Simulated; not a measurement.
Computed with DFT PBE, scalar-relativistic, plane waves, PAW. Cutoff 420 eV, Γ-centred meshes of about 0.25 Å⁻¹ or finer for metals and 0.3 Å⁻¹ for insulators (2π included), Gaussian smearing. No spin polarisation.

All energies are static (0 K, no zero-point motion).

Two relaxed structures of Sn₄F₃:

1.

```yaml
crystal:
  lattice:
    - [4.11413, 0.00000, 0.00000]
    - [0.00000, 4.11413, 0.00000]
    - [0.00000, 0.00000, 17.25510]
  atoms:
    - { symbol: Sn, position: [0.50000, 0.00000, 0.08670] }
    - { symbol: Sn, position: [0.00000, 0.50000, 0.91330] }
    - { symbol: Sn, position: [0.00000, 0.50000, 0.26212] }
    - { symbol: Sn, position: [0.50000, 0.00000, 0.73787] }
    - { symbol: Sn, position: [0.00000, 0.50000, 0.63662] }
    - { symbol: Sn, position: [0.50000, 0.00000, 0.36338] }
    - { symbol: Sn, position: [0.00000, 0.50000, 0.45658] }
    - { symbol: Sn, position: [0.50000, 0.00000, 0.54342] }
    - { symbol: F, position: [0.50000, 0.50000, 0.00000] }
    - { symbol: F, position: [0.00000, 0.00000, 0.00000] }
    - { symbol: F, position: [0.50000, 0.50000, 0.82694] }
    - { symbol: F, position: [0.00000, 0.00000, 0.82694] }
    - { symbol: F, position: [0.00000, 0.00000, 0.17306] }
    - { symbol: F, position: [0.50000, 0.50000, 0.17306] }
```

2.

```yaml
crystal:
  lattice:
    - [-1.53186, 4.50390, 6.11883]
    - [1.53186, -4.50390, 6.11883]
    - [1.53186, 4.50390, -6.11883]
  atoms:
    - { symbol: Sn, position: [0.71190, 0.00000, 0.71190] }
    - { symbol: Sn, position: [0.28810, 0.00000, 0.28810] }
    - { symbol: Sn, position: [0.81006, 0.31006, 0.50000] }
    - { symbol: Sn, position: [0.18994, 0.68994, 0.50000] }
    - { symbol: F, position: [0.00000, 0.50000, 0.50000] }
    - { symbol: F, position: [0.39188, 0.89188, 0.50000] }
    - { symbol: F, position: [0.60812, 0.10812, 0.50000] }
```

Problem. Which is lower in energy, and by how much?

Solution. Cell 1 is lower, by 196 meV/atom. Cell 1 has space group P4/nmm (No. 129), 20.9 Å³/atom and no gap on its mesh; cell 2 has space group Immm (No. 71), 24.1 Å³/atom and no gap. Counting F atoms around Sn (those within 1.25 times the shortest such distance or 1.15 times the sum of covalent radii; the shortest distance is added where it is long for a bond; a slash parts the counts of unlike sites), cell 1 has Sn 4 from 2.6 Å/4 from 3.9 Å/4 from 5.3 Å/8 from 2.5 Å and cell 2 has Sn 2 from 2.3 Å. Both come from trial cells of a structure search.

No dispersion correction is applied, so the spacing and binding between layers, chains or molecules are poorly described (Immm), and this can change margins and order among such cells. In Immm an odd number of electrons in the primitive cell allows no gap without spin; a larger cell or a magnetic state could open one. Cell 1 has imaginary phonons (to 71i cm⁻¹ on its k mesh, which matters in a metal), so it may be a saddle point. Other cells relaxed within their symmetry can be saddle points.

Wall-clock times, where recorded: PBE cell relaxation (2 runs, 7 to 14 atoms), 3.7 to 7.3 min each on one thread; PBE phonon run, 8.2 min on 3 threads. They ran on Intel Xeon 6975P-C (Granite Rapids). Launch command of the longest: `dft run input.yaml --threads 3 --pin off --max-ram 7680MiB --backend cpu --events-out ev --progress --plain --runs-dir out`. The times give a sense of scale, and aren't a controlled comparison. The hosts were shared with other jobs. The program was a development build.
